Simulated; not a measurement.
**Two states of Cr2N**

```
CELL_PARAMETERS angstrom
-2.14920 0.00178 2.15321
2.10813 0.00403 2.11214
0.00225 4.27095 0.00582
ATOMIC_POSITIONS crystal
Cr 0.99146 0.99425 0.00583
Cr 0.51596 0.50110 0.50670
N 0.50405 0.49115 0.00466
```

Level: LDA, with U_eff = 4.01 eV on Cr d (all-electron-ortho-atomic projectors); 420 eV; 6×6×4 (shifted by 0, 0.5, 0.5 steps) mesh; fermi-dirac occupations (width 0.018 eV); the program, fixed geometry.

State A: Cr1 along (-0.01, 1.00, 0.00), Cr2 along (0.01, -1.00, 0.00) (spinors with spin-orbit coupling). State B: Cr1 along (0.00, 1.00, 0.00), Cr2 along (0.00, 1.00, 0.00) (spinors with spin-orbit coupling).

Problem. Which state is lower, and how do they differ?

Solution. State A is lower by 137.3 meV an atom at zero smearing.

```
state  free energy (meV/atom)  largest moment in a small sphere (μB)  net moment (μB/cell)  gap on mesh (eV)  pressure (GPa)  largest force (eV/Å)
    A                     0.0                                   3.34                  0.55             metal           -12.7                  0.27
    B                   137.1                                   3.54                  7.89             metal            -5.1                  0.28
```

Origin: a cell with a point defect, so it need not be a known compound. Caveats: another magnetic order, which this cell may not hold, can open a gap; the k mesh is coarse if the cell is a metal; atoms or cell far from equilibrium; the SCF threshold is loose for a stress.

Cost: of two timed runs behind this (inputs of 3 atoms), the shorter needed 91 s of wall time and the longer 2 min, on 2 threads (processor not recorded). The program was a development build.
